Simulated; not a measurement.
# AlSi23HO48 defect cell: relaxing the atoms and phonons, part 2 of 2

The task, for AlSi23HO48 defect cell: 2 runs in a chain (relaxing the atoms and phonons).

DFT PBE, scalar-relativistic, plane waves, PAW. The steps go on from the part before.

## 3. Phonons

It takes the final geometry of step 2.

File input.yaml:

```yaml
crystal:
  lattice:
    - [9.8316, 0.0, 0.0]
    - [-4.9158, 8.51441536, 0.0]
    - [0.0, 0.0, 10.8182]
  atoms:
    - { symbol: H, position: [0.4501255619, 0.9386068678, 0.0846490143] }
    - { symbol: O, position: [0.3343269127, 0.8794935241, 0.0963416913] }
    - { symbol: Al, position: [0.274191001, 0.0144340485, 0.1697692026] }
    - { symbol: Si, position: [0.2386457648, 0.7298798504, -0.006623969] }
    - { symbol: O, position: [0.4548050342, 0.153869501, 0.2244188533] }
    - { symbol: O, position: [0.6322989122, 0.9268011049, 0.2823207785] }
    - { symbol: O, position: [0.4321767331, 0.6341776289, 0.22420053] }
    - { symbol: O, position: [0.3571651797, 0.7856780733, 0.3912479987] }
    - { symbol: O, position: [0.2042389923, 0.5703971322, 0.0607979093] }
    - { symbol: Si, position: [0.4967055382, 0.7598108415, 0.3380286709] }
    - { symbol: O, position: [0.3593495998, 0.7818640855, 0.8790836493] }
    - { symbol: O, position: [0.6759938374, 0.0596208427, 0.0643947724] }
    - { symbol: O, position: [0.141456402, 0.9264596433, 0.2859522471] }
    - { symbol: Si, position: [0.2668959865, 0.4970283287, 0.1678314525] }
    - { symbol: Si, position: [0.7568556025, -0.0006522024, 0.1690902887] }
    - { symbol: O, position: [0.2006869793, 0.0664224329, 0.0460723629] }
    - { symbol: O, position: [0.0772696356, 0.7211175914, 0.9530060034] }
    - { symbol: O, position: [0.5569835731, 0.2039577645, 0.9455184644] }
    - { symbol: O, position: [0.5661924466, 0.6995477932, 0.942208092] }
    - { symbol: Si, position: [0.0022499096, 0.7645644714, 0.3360621612] }
    - { symbol: O, position: [0.9401245384, 0.6360606776, 0.2232873351] }
    - { symbol: O, position: [0.1371417774, 0.4303336187, 0.2777917671] }
    - { symbol: Si, position: [0.4997910565, 0.75516667, 0.8268445752] }
    - { symbol: Si, position: [0.7207982945, 0.2310991827, 0.0034470415] }
    - { symbol: Si, position: [0.2281879824, 0.7273261416, 0.5024931931] }
    - { symbol: Si, position: [0.5084080809, 0.2759227734, 0.336636998] }
    - { symbol: O, position: [0.0608387164, 0.6966510795, 0.4501338476] }
    - { symbol: O, position: [0.7889612627, 0.8684252336, 0.1075684968] }
    - { symbol: O, position: [0.5729636814, 0.2165679008, 0.4520555844] }
    - { symbol: O, position: [0.5657593779, 0.6987328746, 0.4476989521] }
    - { symbol: O, position: [0.2932640018, 0.3623330466, 0.1067809753] }
    - { symbol: Si, position: [0.7324756515, 0.7340281321, 0.0016204997] }
    - { symbol: O, position: [0.7894603049, 0.3623834744, 0.1118924995] }
    - { symbol: O, position: [0.6342406353, 0.921579442, 0.7722893906] }
    - { symbol: O, position: [0.9210901043, 0.1429611162, 0.2182905562] }
    - { symbol: Si, position: [0.002749953, 0.7718043087, 0.8380150149] }
    - { symbol: Si, position: [0.2276922784, 0.230439148, -0.0038251505] }
    - { symbol: Si, position: [0.493045927, 0.2672385561, 0.8323579494] }
    - { symbol: O, position: [0.1354480349, 0.9323251549, 0.774196627] }
    - { symbol: O, position: [0.646988884, 0.4461517001, 0.2866037996] }
    - { symbol: O, position: [0.294862088, 0.8594953331, 0.611601165] }
    - { symbol: O, position: [0.3655885804, 0.2985072743, 0.390880726] }
    - { symbol: O, position: [0.2014248771, 0.5626802984, 0.5583688372] }
    - { symbol: O, position: [0.3563366609, 0.2989829973, 0.8833567242] }
    - { symbol: Si, position: [0.7356623677, 0.2369416232, 0.5051200916] }
    - { symbol: O, position: [0.4297697608, 0.1363938306, 0.7225307606] }
    - { symbol: Si, position: [0.7700412676, 0.503774398, 0.1717507937] }
    - { symbol: O, position: [0.8664272889, 0.2987485218, 0.395341648] }
    - { symbol: O, position: [0.7032929879, 0.0680930361, 0.5568602686] }
    - { symbol: O, position: [0.4298479838, 0.6213129115, 0.7207414676] }
    - { symbol: O, position: [0.8503654112, 0.2847002281, 0.8934748692] }
    - { symbol: O, position: [0.8579481858, 0.7863132863, 0.38655907] }
    - { symbol: O, position: [0.7082299073, 0.5729063589, 0.0618085854] }
    - { symbol: O, position: [0.2045436817, 0.0620632191, 0.5517328353] }
    - { symbol: O, position: [0.8640270355, 0.7976691714, 0.8926232038] }
    - { symbol: Si, position: [-0.0028237261, 0.2661810108, 0.3327924791] }
    - { symbol: O, position: [0.129305382, 0.4310608567, 0.7786595545] }
    - { symbol: Si, position: [0.2664455468, -0.0019649261, 0.6644346179] }
    - { symbol: Si, position: [0.7342553253, 0.7297192008, 0.5001285379] }
    - { symbol: Si, position: [0.229307252, 0.2261425268, 0.4959882432] }
    - { symbol: O, position: [0.0615596441, 0.2073329183, 0.9455958603] }
    - { symbol: O, position: [0.9340135345, 0.6326870866, 0.7351726642] }
    - { symbol: Si, position: [0.258971683, 0.4900293626, 0.6674676644] }
    - { symbol: Si, position: [-0.0078803035, 0.2650860211, 0.83496917] }
    - { symbol: Si, position: [0.7667099853, -0.0018861896, 0.6641292209] }
    - { symbol: O, position: [0.6358381107, 0.4311436592, 0.7797427409] }
    - { symbol: O, position: [0.0643883711, 0.1942534945, 0.4356151382] }
    - { symbol: O, position: [0.8002468077, 0.86596153, 0.6059018879] }
    - { symbol: O, position: [0.9279032549, 0.1360648032, 0.7241778441] }
    - { symbol: O, position: [0.2787568371, 0.3486395163, 0.6110606387] }
    - { symbol: O, position: [0.8008270939, 0.3635930973, 0.6180582845] }
    - { symbol: O, position: [0.7112737939, 0.5698686318, 0.5628373788] }
    - { symbol: Si, position: [0.7705004363, 0.4998189557, 0.6731287617] }
scf:
  occupations: { method: fixed }
output:
  stress: false
  eigenvalues: true
kpoints:
  mp_grid: { grid: [1, 1, 1] }
hamiltonian:
  xc: pbe
phonons:
  supercell: [1, 1, 1]
  displaced_sites: [0, 1]
  amplitude: 0.01
```

The run is started by

```console
$ dft run input.yaml --threads 8 --pin off --max-ram 16384MiB --backend cpu --events-out ev --progress --plain --runs-dir out
```

The log of the run, cut to the lines that bear on the results:

```text
Warning: RAYON_NUM_THREADS=8 ignored (pool sized by the plan → 8); use --threads N
[...]
Pseudopotentials: kind: paw
Pseudopotential: H, paw, valence charge 1, recommended cutoff 420 eV (normal), H.paw
Pseudopotential: O, paw, valence charge 6, recommended cutoff 420 eV (normal), O.paw
Pseudopotential: Al, paw, valence charge 3, recommended cutoff 420 eV (normal), Al.paw
Pseudopotential: Si, paw, valence charge 4, recommended cutoff 420 eV (normal), Si.paw
Functional definition: PBE
[...]
Crystal: 73 atoms, lattice volume = 905.595 Å³
Basis set: ecut = 420 eV, 17821 PW (Γ), exchange–correlation on 144×144×150 points (8 copies of the dense FFT grid, shifted against one another)
Bands: 265, of which v1, the nominal top of the filled ones, is band 192 counted from 1 (191 counted from 0)
Symmetry: 1 space group operations
k-points: 1
[...]
  symmetry images taken by strict's conditions (phonons.symmetry_images: auto; settled by no image being taken that strict refuses)
  force constants formed among 2 of 73 sites (H 0, O 1); the other 71 at rest. The modes move the named sites alone.
  the frequencies, the zero-point energy and the sums are of the block with the acoustic sum rule laid on its rows. Row sums over every site: 1.9e-4 eV/Å² at the most
  transpose residual: 6.7e-3 eV/Å²
  largest component of a force at the reference: 3.8e-3 eV/Å on a named site, 8.2e-3 eV/Å on a site at rest
  frequencies among the named sites at Γ of the cell (cm⁻¹): 275.87 420.64 664.52 674.20 1166.40 3279.10
  unstable modes among the named sites: 0
  frequencies as built, with no sum rule (cm⁻¹): 275.86 420.63 664.52 674.20 1166.40 3279.11
  zero-point energy: 0.401754 eV/cell   skipped modes (ω ≤ 0): 0
  not written: the harmonic force-constant file, the file of eigenvectors (these modes' are written with the force constants), the density of states and the dispersion, which are of every site
```

Run time: 30 s. Hardware: 8 threads of AMD EPYC 9R14 (Zen 4), shared host; peak memory 1.2 GiB.

## 4. Results

The summary covers parts 1 to 2.

```
step  energy (eV)  gap on the mesh (eV)  time
   2   -42494.798                  5.39  48 s
```

```
            quantity                                value
local modes (step 3)  276, 421, 665, 674, 1166, 3279 cm⁻¹
```

**Reading.** The modes of step 3 move 2 of the 73 atoms alone, the rest held, so they are local, harmonic estimates and the soft ones are least sound.

These are semilocal Kohn-Sham gaps, which aren't the measured quantity. Such gaps usually fall short of the measured ones.
